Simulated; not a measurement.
**Migration: Zn started in the widest void in zincblende InP, 65 atoms, charge 0**

Method: DFT, PBEsol, PAW, plane waves.

Command:

```sh
dft run in.yaml --threads 8 --pin off --max-ram 118750MiB --runs-dir r --events-out ev --progress --plain --backend cuda --devices 0, --max-vram 170GiB
```

The input less its lattice and atoms:

```yaml
crystal:
  symmetry: { detect: false }
kpoints:
  mp_grid: { grid: [1, 1, 1], shift: [0.25, 0.25, 0.25] }
hamiltonian:
  xc: pbesol
scf:
  occupations: { method: fermi_dirac, width: 0.01 }
neb:
  images: 5
  f_tol: 0.06
  max_iterations: 90
  relax_end_points: true
```

First end, relaxed:

```xyz
65
Lattice="11.7560 0.0000 0.0000 0.0000 11.7560 0.0000 0.0000 0.0000 11.7560" Properties=species:S:1:pos:R:3 pbc="T T T"
In    0.0151    0.0130    0.0139
In   11.7164   11.7144    5.8631
In   11.7156    5.8613   11.7154
In   11.7519    5.8843    5.8859
In    5.8634   11.7128   11.7144
In    5.8860   11.7506    5.8856
In    5.8860    5.8832   11.7531
In    5.8557    5.8546    5.8565
In    2.9574    2.9550    0.0177
In    2.8524    2.8521    6.0226
In    2.9505    8.8526   11.7397
In    2.9371    8.8525    5.8873
In    8.8550    2.9487   11.7396
In    8.8538    2.9357    5.8865
In    8.8125    8.8096    0.0034
In    8.8077    8.8057    5.8780
In    2.9569    0.0163    2.9565
In    2.9496   11.7388    8.8531
In    2.8501    6.0231    2.8518
In    2.9374    5.8857    8.8541
In    8.8550   11.7373    2.9495
In    8.8126    0.0022    8.8116
In    8.8533    5.8855    2.9372
In    8.8074    5.8768    8.8072
In    0.0177    2.9549    2.9568
In   11.7417    2.9474    8.8527
In   11.7408    8.8521    2.9488
In    0.0042    8.8109    8.8118
In    6.0277    2.8464    2.8490
In    5.8873    2.9352    8.8536
In    5.8870    8.8516    2.9375
In    5.8790    8.8049    8.8069
P     1.4808    1.4791    1.4805
P     1.3882    1.3855    7.4144
P     1.3869    7.4144    1.3856
P     1.4817    7.3475    7.3491
P     7.4184    1.3828    1.3843
P     7.3495    1.4799    7.3488
P     7.3493    7.3476    1.4813
P     7.3250    7.3226    7.3240
P     4.4257    4.4228    1.4888
P     4.3856    4.3839    7.4140
P     4.4089   10.3002    1.4693
P     4.4160   10.2950    7.3621
P    10.3020    4.4068    1.4695
P    10.2970    4.4134    7.3622
P    10.2882   10.2856    1.4526
P    10.2665   10.2645    7.3536
P     4.4264    1.4863    4.4244
P     4.4087    1.4677   10.3016
P     4.3849    7.4120    4.3853
P     4.4162    7.3603   10.2970
P    10.3020    1.4677    4.4082
P    10.2884    1.4519   10.2869
P    10.2971    7.3608    4.4149
P    10.2665    7.3522   10.2655
P     1.4873    4.4242    4.4248
P     1.4699    4.4065   10.3018
P     1.4697   10.3003    4.4081
P     1.4538   10.2861   10.2871
P     7.4131    4.3830    4.3846
P     7.3625    4.4138   10.2967
P     7.3624   10.2951    4.4153
P     7.3546   10.2637   10.2652
Zn    4.3158    4.3095    4.3073
```

The last end differs by the jump below and was relaxed too.

Atom 65 (Zn) jumps. The converged band:

| image | path length (Å) | energy (eV) | x of the mover (Å) | y (Å) | z (Å) |
| --- | --- | --- | --- | --- | --- |
| 0 | 0.00 | 0.000 | 4.316 | 4.309 | 4.307 |
| 1 | 0.54 | 0.109 | 4.059 | 4.056 | 4.057 |
| 2 | 1.07 | 0.299 | 3.769 | 3.766 | 3.766 |
| 3 | 1.47 | 0.173 | 3.542 | 3.539 | 3.540 |
| 4 | 1.87 | -0.098 | 3.317 | 3.314 | 3.316 |
| 5 | 2.26 | -0.327 | 3.107 | 3.105 | 3.106 |
| 6 | 2.66 | -0.402 | 2.953 | 2.951 | 2.952 |

Highest image (2):

```
In P Zn
1.0
    11.75602    0.00000    0.00000
     0.00000   11.75602    0.00000
     0.00000    0.00000   11.75602
In P Zn
32 32 1
Direct
  0.00256 0.00236 0.00248
  0.99667 0.99649 0.49859
  0.99666 0.49847 0.99660
  0.99132 0.50054 0.50065
  0.49865 0.99647 0.99659
  0.50072 0.99116 0.50065
  0.50071 0.50052 0.99130
  0.49365 0.49347 0.49360
  0.25356 0.25337 0.00249
  0.24544 0.24531 0.51865
  0.25091 0.75366 0.99863
  0.24841 0.75130 0.50281
  0.75387 0.25072 0.99861
  0.75149 0.24822 0.50281
  0.75025 0.75007 0.00001
  0.74797 0.74780 0.50052
  0.25356 0.00237 0.25348
  0.25090 0.99854 0.75376
  0.24538 0.51859 0.24542
  0.24840 0.50270 0.75142
  0.75387 0.99850 0.25083
  0.75025 0.99990 0.75019
  0.75148 0.50270 0.24834
  0.74797 0.50040 0.74791
  0.00255 0.25336 0.25348
  0.99873 0.25071 0.75376
  0.99871 0.75366 0.25082
  0.00009 0.75007 0.75019
  0.51884 0.24518 0.24536
  0.50288 0.24821 0.75142
  0.50287 0.75130 0.24833
  0.50059 0.74778 0.74790
  0.12778 0.12759 0.12771
  0.11816 0.11796 0.63043
  0.11814 0.63034 0.11804
  0.12193 0.62379 0.62391
  0.63056 0.11791 0.11802
  0.62398 0.12174 0.62391
  0.62398 0.62379 0.12186
  0.62025 0.62006 0.62017
  0.38061 0.38041 0.12455
  0.37501 0.37483 0.63045
  0.37501 0.87581 0.12598
  0.37422 0.87365 0.62810
  0.87599 0.37482 0.12598
  0.87382 0.37402 0.62810
  0.87591 0.87570 0.12338
  0.87300 0.87281 0.62527
  0.38061 0.12440 0.38053
  0.37501 0.12586 0.87593
  0.37501 0.63032 0.37494
  0.37422 0.62798 0.87377
  0.87599 0.12586 0.37494
  0.87592 0.12327 0.87582
  0.87382 0.62799 0.37413
  0.87299 0.62515 0.87292
  0.12454 0.38043 0.38055
  0.12605 0.37482 0.87593
  0.12605 0.87581 0.37494
  0.12347 0.87572 0.87582
  0.63049 0.37481 0.37494
  0.62816 0.37402 0.87377
  0.62817 0.87365 0.37413
  0.62534 0.87280 0.87291
  0.32057 0.32031 0.32036
```

What are the barriers forward and back?

0.299 eV forward and 0.701 eV back, at the single k point (¼, ¼, ¼) without its symmetry partners. The two differ because the ends are different sites or relaxed into different distortions; from the lower end the barrier is the larger one. The one k point singles out an axis, so the ends can be distorted along it and jumps that symmetry makes equal can differ. The highest image climbed; that it is a first-order saddle isn't proved.

Time: 25 s of wall time on one NVIDIA GB200 with 8 processor threads, on a host shared with other runs; peak host memory 3.1 GiB.

The jump takes interstitial Zn from a tetrahedral cage of In to the neighbouring cage of P, through the puckered six-membered ring between them. The P cage is lower by 0.402 eV, so the void in which Zn started isn't the preferred one of the two. The likely reason is chemical: electropositive Zn gains polar bonding and electrostatic attraction from P neighbours, whereas the In cage surrounds it with other cations. At the ring Zn has to squeeze between In and P atoms, and the highest image lies nearer the less stable end, as expected for a downhill jump.

Because the two kinds of cage alternate along this interstitial network, long-range motion must also climb out of the P cage. The relevant barrier for that route is therefore closer to 0.701 eV than to 0.299 eV, with the In cage a shallow intermediate stop. These values describe neutral Zn only and don't settle how Zn diffuses in p-type InP, where the interstitial is expected to be a positively charged donor and can exchange with lattice In by kick-out.
